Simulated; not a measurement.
# Notes on NaSr4B3N6

```
CELL_PARAMETERS angstrom
-3.83411 3.74065 3.72036
3.80113 -3.74191 3.68863
3.74085 3.64864 -3.72162
ATOMIC_POSITIONS crystal
B 0.00069 0.49347 0.50097
B 0.49834 0.99997 0.49554
B 0.50946 0.50056 0.99630
N 0.00920 0.32671 0.33025
N 0.32374 0.99746 0.32551
N 0.00909 0.68084 0.68056
N 0.67998 0.00493 0.68610
N 0.32516 0.31812 0.99494
N 0.67383 0.67576 0.99242
Na 0.00184 0.99907 0.00157
Sr 0.49911 0.49769 0.49974
Sr 0.50850 0.99778 0.00090
Sr 0.99815 0.00275 0.48980
Sr 0.00530 0.50391 0.99635
```

The numbers come from plane-wave PAW DFT: r2SCAN, no spin polarisation, 500 eV, 4×4×4 (shifted by 0, 0, 0.5 steps) k points, fermi-dirac occupations (width 0.0167 eV). Nothing was relaxed.

**Charges.** Bader charges in e: Na +0.85, Sr +1.54, B +2.11, N -2.26 to -2.20. In the mean B gives up most and N takes most.
**Forces.** The largest is on B2: 4.77 eV/Å, components (0.27, 4.75, -0.17). It makes 175° with the line to a nearest neighbour, N5 at 1.26 Å, pointing away from it.
**Stress.** The pressure is 5.2 GPa (compression positive), so with the atoms held at these fractions the cell would first expand; the forces are large, so a full relaxation may end otherwise. The principal stresses 1.8, 6.3, 7.3 GPa differ, so its shape would change too.
**Electronic structure.** The gap on the k mesh is 2.82 eV; the mesh may miss the band edges, so the true gap of this level can be smaller.

Origin: a known structure type with other elements, at an estimated volume, so it need not be a known compound. Caveats: an odd or shifted mesh can miss the band edges, so this level's true gap may be smaller; atoms or cell far from equilibrium.

The run behind this (14 atoms in its input) needed 4.1 min on one thread (processor not recorded). The program was a development build.
